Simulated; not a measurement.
The elements of this relaxed trial crystal are hidden behind letters.

```
lattice vectors (Å)
   3.8469    0.0000    0.0000
   0.0000    3.8469    0.0000
   0.0000    0.0000    3.7142
fractional positions
X 0.0000 0.0000 0.0000
Z 0.5000 0.5000 0.5000
```

Theory: DFT PBE, scalar-relativistic, plane waves, PAW. Settings of the last relaxation (2-atom cell): 420 eV, 14×14×16 k points, Gaussian smearing of 0.10 eV, no spin polarisation.

| Item | Value |
| --- | --- |
| Space group | P4/mmm (No. 123) |
| Conventional cell | a = 3.847 Å, c = 3.714 Å |
| Volume per atom | 27.48 Å³ |
| Density | 3.50 g/cm³ |
| Formation energy | −0.11 eV/atom |
| Gap on the 14×14×16 mesh of the 2-atom cell | 0 eV (a metal) |

Energies are uncorrected and count from the elements' standard states at the same level.

Question: X is an s-block element of period 5 and Z is a p-block element of period 3. Which elements are they?

Answer: X = Sr, Z = Si, so the formula is SrSi, here in the tetragonally distorted caesium chloride type. Density times volume gives a mean mass of 3.50 × 27.48/1.6605 = 57.9 u per atom, and this set has 57.9 u. Among the elements that the hints allow, noble gases aside, only these give it. Sr is surrounded by 8 Si at 3.29 Å and 6 Sr at 3.71–3.85 Å; around Si lie 8 Sr at 3.29 Å and 6 Si at 3.71–3.85 Å.

A structure relaxed within its symmetry needn't be a true minimum.

Wall time of the runs with 2 atoms in the input, where recorded: PBE single point, 3.3 s; PBE cell relaxation (2 runs), 30 s to 2.3 min each. They ran on one thread of Arm Neoverse N1. Launch command: `dft run input.yaml --threads 1 --pin off --max-ram 2560MiB --backend cpu --events-out ev --progress --plain --runs-dir out`. This isn't a like-for-like benchmark. The hosts were shared with other jobs. The program was a development build.
